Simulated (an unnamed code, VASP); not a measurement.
## InH2N in VASP and in the unnamed code

File INCAR:

```
SYSTEM = InH2N
PREC = Accurate ; ENCUT = 520
EDIFF = 1E-6 ; ISMEAR = 0
SIGMA = 0.02 ; LREAL = .False.
LASPH = .True. ; NELM = 100
ALGO = Fast ; ISIF = 2
LWAVE = .False. ; LCHARG = .False.
LDIPOL = .True. ; IDIPOL = 3
DIPOL = 0.5 0.5 0.506 ; GGA = PE
IVDW = 12 ; IBRION = 2
NSW = 60 ; EDIFFG = -0.01
```

The input KPOINTS:

```
Automatic mesh
0
Gamma
  9 9 1
  0 0 0
```

Contents of POSCAR:

```
InH2N
1.0
    3.4733414207      0.0000000000      0.0000000000
   -1.7366707103      3.0693897003      0.0000000000
    0.0000000000      0.0000000000     32.0000000000
In N H
1 1 2
Direct
    0.3333333333      0.6666666667      0.5125078343
    0.6666666667      0.3333333333      0.4876615734
    0.3333333333      0.6666666667      0.5663909927
    0.6666666667      0.3333333333      0.4556270996
```

Input for the unnamed code:

```yaml
crystal:
  lattice:
    - [3.4733414207, 0.0, 0.0]
    - [-1.7366707103, 3.0693897003, 0.0]
    - [0.0, 0.0, 32.0]
  atoms:
    - { symbol: In, position: [0.3333333333, 0.6666666667, 0.5125078343] }
    - { symbol: "N", position: [0.6666666667, 0.3333333333, 0.4876615734] }
    - { symbol: H, position: [0.3333333333, 0.6666666667, 0.5663909927] }
    - { symbol: H, position: [0.6666666667, 0.3333333333, 0.4556270996] }
  periodic: [true, true, false]
basis:
  ecutwfc: 420
kpoints:
  mp_grid: { grid: [9, 9, 1] }
  band_path:
    path:
      - [0, 0, 0]
      - [0.5, 0, 0]
      - [0.333333333333, 0.333333333333, 0]
      - [0, 0, 0]
    npoints: 8
hamiltonian:
  xc: pbe
  dispersion: d3bj
scf:
  occupations: { method: gaussian, width: 0.02 }
output:
  forces: true
  stress: true
  eigenvalues: true
relax:
  adjacent_minimum: "off"
  f_tol: 0.01
  max_steps: 40
```

Change from the starting cell: strain along x -0.020, atoms relaxed.

Alike in both runs: task relaxation of the atoms; functional PBE; dispersion D3(BJ); k mesh 9 × 9 × 1; occupations gaussian, width 0.02 eV; no spin polarisation.

|  | VASP | unnamed code |
| --- | --- | --- |
| version | VASP 6.6.1 | unnamed code |
| potentials or method | VASP PAW PBE potentials, release 64 (In_d, N, H) | scalar-relativistic, plane waves, PAW |
| plane-wave cutoff (eV) | 520 | 420 |
| valence electrons in the cell | 20 | 20 |

The unnamed code gave:

- gap on the k mesh at the Fermi level, each at its own relaxed structure (eV): 2.27

Task: Which values does VASP return?

Result: gap on the k mesh at the Fermi level, each at its own relaxed structure (eV): 2.26.

The unnamed code warned: «stress_scf_threshold_loose».

Caveats: spin-orbit coupling is left out, which moves the levels of the heavy elements.
